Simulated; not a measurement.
# GdAgGe, relaxed

Aim: in GdAgGe, a cell strained and shaken away from equilibrium, relax the atoms in a fixed cell, then read levels, charges and fields where it ends.

Computed, not measured: unnamed code, DFT, PBE, collinear spin, plane waves, PAW.

## 1. Geometry

Cell: a = 6.828 Å, b = 7.195 Å, c = 4.214 Å, α = 90.30°, β = 86.74°, γ = 120.58°. First neighbours, in Å of the first eight atoms: Gd1: 5 Ge at 2.78 to 3.11, 4 Ag at 3.06 to 3.22; Gd2: 5 Ge at 2.91 to 3.05, 6 Ag at 3.00 to 3.40; Gd3: 5 Ge at 2.74 to 3.13, 6 Ag at 3.09 to 3.47; Ag4: 4 Ge at 2.61 to 2.85, 2 Ag at 2.96 to 3.02; Ag5: 4 Ge at 2.61 to 2.79, 2 Ag at 2.96 to 3.12, 6 Gd at 3.00 to 3.43; Ag6: 4 Ge at 2.61 to 2.82; Ge7: 3 Ag at 2.61 to 2.74, 6 Gd at 2.81 to 3.05; Ge8: 3 Ag at 2.61 to 2.69, 6 Gd at 2.74 to 3.11.

Its coordinates follow in the input file.

The first density is read from a saved solution for the starting cell.

## 2. Relaxing

The input, input.yaml:

```yaml
crystal:
  lattice:
    - [6.823919, -0.140531, 0.199205]
    - [-3.533663, 6.267966, -0.019998]
    - [0.117712, 0.054316, 4.212312]
  atoms:
    - { symbol: Gd, position: [0.413084, 0.006023, 0.008535], spin: 7.0 }
    - { symbol: Gd, position: [0.580335, 0.579685, 0.992826], spin: -7.0 }
    - { symbol: Gd, position: [0.998729, 0.428375, 0.001041], spin: 7.0 }
    - { symbol: Ag, position: [0.745698, 0.993521, 0.50213] }
    - { symbol: Ag, position: [0.249003, 0.258052, 0.485463] }
    - { symbol: Ag, position: [0.002617, 0.75439, 0.484804] }
    - { symbol: Ge, position: [0.663626, 0.328858, 0.494582] }
    - { symbol: Ge, position: [0.317344, 0.652531, 0.512463] }
    - { symbol: Ge, position: [0.00016, 0.99476, 0.014947] }
kpoints:
  mp_grid: { grid: [3, 3, 4], shift: [0.0, 0.5, 0.5] }
magnetization:
  spin_polarized: true
scf:
  occupations: { method: fermi_dirac }
  lower_state_search: "off"
hamiltonian:
  pseudopotentials: { kind: paw }
  xc: pbe
basis:
  ecutwfc: 420
  fft_grid_basis: typed
relax:
  max_steps: 40
  f_tol: 0.03
output:
  forces: true
  stress: true
  eigenvalues: true
  populations: true
  elf: true
  write_potential: true
  volumetric_format: npy
  dos:
    e_range: [-12, 8]
    de: 0.05
    projected: { site_lists: { Ag: [Ag], Gd: [Gd], Ge: [Ge] } }
  bader: false
checkpoint:
  read: saved_state
```

Launch:

```console
dft run input.yaml --threads 2 --pin off --max-ram 4096MiB --backend cpu --events-out ev --progress --plain --runs-dir out
```

Q: Predict the outcome of this session. Wanted: moves; energy gained; largest move; pressure left in the fixed cell; gap; least direct gap; net moment; largest moment.

As calculated:

```
                            quantity                   value
                               moves                       3
                       energy gained           28.9 meV/atom
                        largest move            0.12 Å (Ge8)
space group (0.01 Å), before / after                 P1 / P1
     pressure left in the fixed cell                 8.4 GPa
                          gap (mesh)       0.35 eV, indirect
                    least direct gap                 0.37 eV
                          net moment        7.00 μB per cell
                      largest moment  6.96 μB on Gd (sphere)
```

**Reading.** In the fixed cell the largest move of an atom is 0.12 Å; the energy fell by 28.9 meV per atom. The fixed cell still holds a mean pressure of 8.4 GPa, so it would expand if let free. There is a gap of 0.35 eV, with the least direct gap at 0.37 eV; within 0.7 eV of the edges the states project mainly on Ge p (43 %) and Gd d (35 %) below and Gd f (85 %) above. Spin sits mostly on Gd (6.96 μB); the arrangement is partly compensated, with 7.00 μB net per cell.

Caveats: an open f shell without a U or exact exchange, whose levels then sit too near the Fermi level; a band edge lies within two smearing widths of the Fermi level; one start, so the state may not be the lowest; the SCF threshold is loose for a stress.

The run behind this (9 atoms in its input) needed 3.5 min (wall time) on 2 threads of Intel Xeon Platinum 8259CL (Skylake/Cascade Lake), with a peak memory of 0.97 GiB. The host was shared, and the program was a development build.
